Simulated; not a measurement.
Relaxed sheet of PbSe₂ (a trial structure of the 1H type), cell area A = 12.830 Å²:

```xyz
3
Lattice="3.8490 0.0000 0.0000 -1.9245 3.3333 0.0000 0.0000 0.0000 32.0000" Properties=species:S:1:pos:R:3 pbc="T T F"
Pb    0.0000    0.0000   16.0000
Se    0.0000    2.2222   17.8323
Se    0.0000    2.2222   14.1677
```

The calculation used an electronic-structure code, DFT PBE+D3(BJ), scalar-relativistic, plane waves, PAW. Settings: cutoff 420 eV, Γ-centred mesh 12×12×1 on the computed 3-atom cell, Gaussian smearing of 0.10 eV; no spin polarisation. The sheet is isolated along c (Coulomb cut-off).

Under strain along x with y held, atoms relaxed, stress positive in compression; ΔE is the free energy at this smearing, of which the stress is the derivative:

```
strain (%)  σxx (N/m)  σyy (N/m)  ΔE (meV/cell) thickness (Å)
        -2      0.896      0.407           7.18          3.686
        +2     -0.862     -0.361           7.07          3.645
```

Q: Which in-plane elastic constants follow from the stresses?

A: Central differences over Δε = 0.04 give C11 = 43.9 N/m from the stress along the strain and C12 = 19.2 N/m from the stress across it. The sheet is hexagonal, so C22 = C11: Poisson's ratio is C12/C11 = 0.44, Young's modulus (C11² − C12²)/C11 = 36 N/m and the shear modulus (C11 − C12)/2 = 12.4 N/m.

Q: Do the energies agree?

A: The second difference [ΔE(−ε) + ΔE(+ε)]/(A·ε²) = (7.18 + 7.07) meV/(12.830 Å² × 0.0004) × 16.02 N/m per eV/Å² = 44.5 N/m should equal C11 = 43.9 N/m; they differ by 1.2 %, so the two routes agree. The stress in compression and in tension differ in size because of the third-order constants.

Q: The unstrained thickness between the outer atoms is 3.665 Å. How does it respond?

A: d ln t/dε = (3.645 − 3.686)/(3.665 × 0.04) = -0.28: the sheet thins as it is stretched, as its bonds turn towards the plane.

Wall time of the runs with 3 atoms in the input, where recorded: PBE+D3(BJ) cell relaxation, 2.2 min; PBE+D3(BJ) relaxation (3 runs), 2.5 to 3.2 min each. They ran on one thread (processor not recorded). The times give a sense of scale, and aren't a controlled comparison. The program was a development build.
